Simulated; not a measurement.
# Structures of AgCl₃: which is lowest?

Plane-wave DFT with scalar-relativistic PAW potentials, cutoff 420 eV, Γ-centred meshes chosen by cell and gap, Gaussian smearing with energies taken to zero width. Every cell was relaxed (cell and atoms) in a run of its own, within the symmetry of its start. Functional: PBE.

Relaxed structures (starts from databases or built by putting these elements on another compound's sites):
A. Fm-3m, 4 atoms in the computed cell, a = 6.950 Å; sites (symmetry × multiplicity) Ag m-3m × 4, Cl -43m × 8 + m-3m × 4; start: built
B. R-3c, 8 atoms in the computed cell, a = 6.571 Å, c = 16.716 Å; sites (symmetry × multiplicity) Ag -3. × 6, Cl .2 × 18; start: built

Q: Rank them by energy. Could pressure change the order?

A:
```tsv
structure	group	E − E(lowest) (meV/atom)	V (Å³/atom)	gap on mesh (eV)
B	R-3c	0.0	26.04	0.00
A	Fm-3m	450	20.98	0.00
```

B is lowest, 450 meV/atom under A. A is denser by 5.06 Å³/atom, so pressure favours it: ΔE/ΔV, with ΔE in eV and 1 eV/Å³ = 160.2 GPa, gives about 14 GPa for equal enthalpy if both cells were rigid, a rough figure since the two compress differently. Other structures may lie lower than all of these, and vibrations aren't counted.

Timing: of two timed runs behind this (PBE cell relaxation; inputs of 4 to 8 atoms), the shorter took 24 s of wall time and the longer 33 s, on one thread of Arm Neoverse V2. Launch command: `dft run input.yaml --threads 1 --pin off --max-ram 2560MiB --backend cpu --events-out ev --progress --plain --runs-dir out`. The hosts were shared, so the times are rough. The program was a development build.
